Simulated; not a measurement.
**Structures of LiAgN: which is lowest?**

Plane-wave DFT with scalar-relativistic PAW potentials, cutoff 420 eV, Γ-centred meshes chosen by cell and gap, Gaussian smearing with energies taken to zero width. Every cell was relaxed (cell and atoms) in a run of its own, within the symmetry of its start. Functional: PBE.

Relaxed structures (starts from databases or built by putting these elements on another compound's sites):
A. P4/nmm, 6 atoms in the computed cell, a = 3.660 Å, c = 5.328 Å; sites (symmetry × multiplicity) Li 4mm × 2, Ag 4mm × 2, N -4m2 × 2; start: built
B. P6_3/mmc, 6 atoms in the computed cell, a = 3.542 Å, c = 6.153 Å; sites (symmetry × multiplicity) Li -6m2 × 2, Ag -3m. × 2, N -6m2 × 2; start: built

Question: Rank them by energy. Could pressure change the order?

Answer:
| structure | group | E − E(lowest) (meV/atom) | V (Å³/atom) | gap on mesh (eV) |
| --- | --- | --- | --- | --- |
| B | P6_3/mmc | 0.0 | 11.14 | 0.00 |
| A | P4/nmm | 109 | 11.90 | 0.00 |

B is lowest, 109 meV/atom under A. The lowest is also the densest of these, so pressure wouldn't bring one of the others in at first order. Other structures may lie lower than all of these, and vibrations aren't counted.

Timing: of two timed runs behind this (PBE cell relaxation; inputs of 6 atoms), the shorter took 80 s of wall time and the longer 1.8 min, on one thread of Intel Xeon at 2.5 GHz (Skylake/Cascade Lake). Launch command: `dft run input.yaml --threads 1 --pin off --max-ram 2560MiB --backend cpu --events-out ev --progress --plain --runs-dir out`. The hosts were shared, and the program was a development build.
